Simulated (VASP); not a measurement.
Write the native input for VASP 6.6.1 that does the following.

```yaml
Task: single point
Functional: PBEsol
Potentials_or_basis: VASP PAW PBE potentials, release 64 (Pt, Cl)
Cutoff: 520 eV
k_mesh: 5 × 5 × 5
Occupations: gaussian, width 0.05 eV
Spin: no spin polarisation
Hubbard_terms: Pt d U = 8 eV
Further_INCAR_settings: ALGO = Fast; EDIFF = 1e-06; NBANDS = 19
```

The structure of PtCl2 lies in POSCAR:

```
PtCl2
1.0
    0.0000000000      3.1277732800      3.1277732800
    3.1277732800      0.0000000000      3.1277732800
    3.1277732800      3.1277732800      0.0000000000
Pt Cl
1 2
Direct
    0.0000000000      0.0000000000      0.0000000000
    0.2500000000      0.2500000000      0.2500000000
    0.7500000000      0.7500000000      0.7500000000
```

The cell comes from a database or a generator and needn't be the stable form of this composition.

The input as run:

INCAR

```
ALGO = Fast
EDIFF = 1E-6
ENCUT = 520
GGA = PS
ISIF = 2
ISMEAR = 0
LASPH = True
LCHARG = False
LDAU = True
LDAUJ = 0 0
LDAUL = 2 -1
LDAUPRINT = 1
LDAUTYPE = 2
LDAUU = 8 0
LMAXMIX = 4
LREAL = False
LWAVE = False
NBANDS = 19
NELM = 100
PREC = Accurate
SIGMA = 0.05
```

KPOINTS

```
k-points
0
Gamma
  5 5 5
```

Potentials or basis: VASP PAW PBE potentials, release 64 (Pt, Cl).

Run with:

```sh
$ cat potpaw_PBE.64/Pt/POTCAR potpaw_PBE.64/Cl/POTCAR > POTCAR
$ mpirun -np 1 vasp_std > vasp.out
```

Results of the run:

The pressure is -7.1 GPa. The band gap on the k mesh is none (metal or under the smearing width).

Caveat: the PAW data sets were made with another functional, which shifts forces and pressure a little; U without spin polarisation on a metal has little footing.

Run time: 8.8 s on 1 thread of Intel(R) Xeon(R) 6975P-C (Granite Rapids), on a shared host, peak memory 0.19 GiB.
